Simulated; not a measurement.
# Sn3PbS4 (Pm) at 2 levels of theory

One geometry, relaxed with PBE; plane waves with PAW potentials, scalar-relativistic. No spin polarisation. Gaps are the least over mesh and band path; pressure is positive in compression.

```cif
data_structure
_symmetry_space_group_name_H-M 'Pm'
_symmetry_Int_Tables_number 6
_cell_length_a 4.4074
_cell_length_b 4.0750
_cell_length_c 11.6211
_cell_angle_alpha 90.000
_cell_angle_beta 90.554
_cell_angle_gamma 90.000
_cell_volume 208.70
loop_
_atom_site_label
_atom_site_type_symbol
_atom_site_symmetry_multiplicity
_atom_site_Wyckoff_symbol
_atom_site_fract_x
_atom_site_fract_y
_atom_site_fract_z
_atom_site_occupancy
Sn1 Sn 1 b 0.86674 0.50000 0.38235 1
Sn2 Sn 1 a 0.12818 0.00000 0.62096 1
Sn3 Sn 1 a 0.36266 0.00000 0.12994 1
Pb1 Pb 1 b 0.62166 0.50000 0.87595 1
S1 S 1 b 0.52543 0.50000 0.63999 1
S2 S 1 a 0.47065 0.00000 0.35141 1
S3 S 1 a 0.05451 0.00000 0.84536 1
S4 S 1 b 0.97017 0.50000 0.15405 1
```

```csv
level,cutoff (eV),k mesh,gap (eV),pressure (GPa)
PBE,420,6×8×4,0.88,0.0
```

Q: What comes out on the same cell with r2SCAN?

A:
```tsv
level	cutoff (eV)	k mesh	gap (eV)	pressure (GPa)
r2SCAN	500	6×8×4	1.09	-1.2
```

Spin-orbit coupling matters for the bands of heavy elements and is left out. The cell holds layers, chains or molecules and no dispersion correction was added, so their binding is poorly described.

The structure comes from a generated guess; another structure or a mixture of phases may lie lower.

Wall-clock times with 8 atoms in the input, where recorded: PBE cell relaxation, 51 s; PBE single point, 70 s; r2SCAN single point, 99 s. They ran on 4 threads of Intel Xeon Platinum 8581C (Emerald Rapids). Launch command: `dft run input.yaml --threads 4 --pin off --max-ram 8192MiB --backend cpu --events-out ev --progress --plain --runs-dir out`. This isn't a like-for-like benchmark. The hosts were shared with other jobs. The program was a development build.
